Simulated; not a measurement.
The system is TiS.

```
Ti S
1.0
     3.60866    0.00000    0.00000
    -1.80433    3.12519    0.00000
     0.00000    0.00000    3.52187
Ti S
1 1
Direct
  0.00000 0.00000 0.00000
  0.66667 0.33333 0.50000
```

The cell comes from a database or a generator and needn't be the stable form of this composition.

```yaml
Program: an electronic-structure code
Task: relaxation of cell and atoms
Functional: PBEsol
Potentials_or_basis: built-in PAW
Cutoff: "420 eV (not typed: the program's choice for these potentials)"
k_mesh: 9 × 9 × 8
Occupations: fermi-dirac, width 0.05 eV
Spin: no spin polarisation
```

At the start: volume 19.86 Å³/atom.

Task: Where does the relaxation end?

Result: It ends after 8 steps and the volume is 14.31 Å³/atom (-27.9 %); space group P-6m2 (No. 187, to 0.05 Å).

Step by step:
| step | energy change (eV) | largest force (eV/Å) | volume (Å³) |
| --- | --- | --- | --- |
| 1 | 0.0000 | 0.0000 | 39.72 |
| 2 | -0.7398 | 0.0000 | 34.54 |
| 3 | -1.1470 | 0.0000 | 29.57 |
| 4 | -1.1567 | 0.0000 | 28.20 |
| 5 | -1.1625 | 0.0000 | 28.63 |
| 6 | -1.1625 | 0.0000 | 28.63 |
| 7 | -1.1625 | 0.0000 | 28.63 |
| 8 | -1.1615 | 0.0000 | 28.63 |

Final structure:
```
CELL_PARAMETERS angstrom
3.22358 0.00000 0.00000
-1.61179 2.79170 0.00000
0.00000 0.00000 3.18102
ATOMIC_POSITIONS crystal
Ti 0.00000 0.00000 0.00000
S 0.66667 0.33333 0.50000
```

Caveat: the volume moved by over 15 %; the plane-wave basis is chosen anew once the cell has moved, so the energies of steps on either side of that aren't comparable; the PAW data sets come from PBE, with cores solved anew for the run's functional, which leaves a small shift of forces and pressure.

Cost: the PBEsol cell relaxation behind this (2 atoms in its input) took 21 s of wall time on 2 threads of Intel Xeon at 2.7 GHz, with a peak memory of 0.39 GiB. Command: `dft run input.yaml --threads 2 --pin off --max-ram 5632MiB --backend cpu --events-out ev --progress --plain --runs-dir out`. The host was shared, and the program was a development build.
